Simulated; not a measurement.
Level of theory: DFT PBE, scalar-relativistic, plane waves, PAW. All cells share a 420 eV cutoff and Γ-centred k meshes spaced at most about 0.3 Å⁻¹ (about 0.25 or finer for metals, 2π included). No spin polarisation.

All energies are static (0 K, no zero-point motion).

Two forms of TaGe₄Pt were relaxed alike.

A.

```yaml
crystal:
  lattice:
    - [3.49867, 0.00000, 0.00000]
    - [0.00000, 3.49867, 0.00000]
    - [0.00000, 0.00000, 8.16173]
  atoms:
    - { symbol: Ta, position: [0.00000, 0.00000, 0.00000] }
    - { symbol: Ge, position: [0.00000, 0.00000, 0.65921] }
    - { symbol: Ge, position: [0.50000, 0.50000, 0.83675] }
    - { symbol: Ge, position: [0.00000, 0.00000, 0.34079] }
    - { symbol: Ge, position: [0.50000, 0.50000, 0.16325] }
    - { symbol: Pt, position: [0.50000, 0.50000, 0.50000] }
```

B.

```yaml
crystal:
  lattice:
    - [4.76438, -1.56737, 0.00000]
    - [4.76438, 1.56737, 0.00000]
    - [-3.86198, 0.00000, 7.11768]
  atoms:
    - { symbol: Ta, position: [0.14552, 0.14552, 0.19277] }
    - { symbol: Ge, position: [0.39137, 0.39137, 0.11723] }
    - { symbol: Ge, position: [0.15266, 0.15266, 0.53455] }
    - { symbol: Ge, position: [0.86739, 0.86739, 0.46981] }
    - { symbol: Ge, position: [0.60251, 0.60251, 0.89131] }
    - { symbol: Pt, position: [0.84055, 0.84055, 0.79432] }
```

Task: Which form is favoured at zero pressure, and by what margin per atom?

Result: B is lower, by 16 meV/atom. A has space group P4/mmm (No. 123), 16.7 Å³/atom and no gap on its mesh; B has space group Cm (No. 8), 17.7 Å³/atom and no gap. Counting Ge atoms around Pt and Ta (those within 1.25 times the shortest such distance or 1.15 times the sum of covalent radii), A has Ta 10, Pt 10 and B has Ta 8, Pt 8. A and B both hold Ge–Ge pairs. The lower one is the more open, so pressure narrows the difference. In A, Ta is surrounded by 10 Ge at 2.78–2.81 Å and 4 Ta at 3.50 Å; Ge on its first site has 1 Ge at 2.60 Å, 1 Ta at 2.78 Å, 4 Pt at 2.79 Å and 4 Ge at 2.87 Å; around Pt lie 10 Ge at 2.75–2.79 Å and 4 Pt at 3.50 Å; 1 more site not described. In B, Ta is surrounded by 8 Ge at 2.69–2.76 Å, 2 Ta at 3.13 Å and 1 Pt at 3.15 Å; around Ge on its first site lie 3 Ta at 2.69–2.70 Å, 2 Pt at 2.88 Å, 2 Ge at 2.93 Å and 7 Ge at 3.13–3.47 Å; Pt has 2 Ge at 2.55 Å, 6 Ge at 2.73–2.88 Å, 2 Pt at 3.13 Å and 1 Ta at 3.15 Å; 3 more sites not described. Both come from invented guesses.

The k mesh leaves some 4 meV/atom of noise in the energy of each metallic cell. Spin–orbit coupling, which can matter for Pt and Ta, is left out. Cells relaxed within their symmetry can be saddle points.
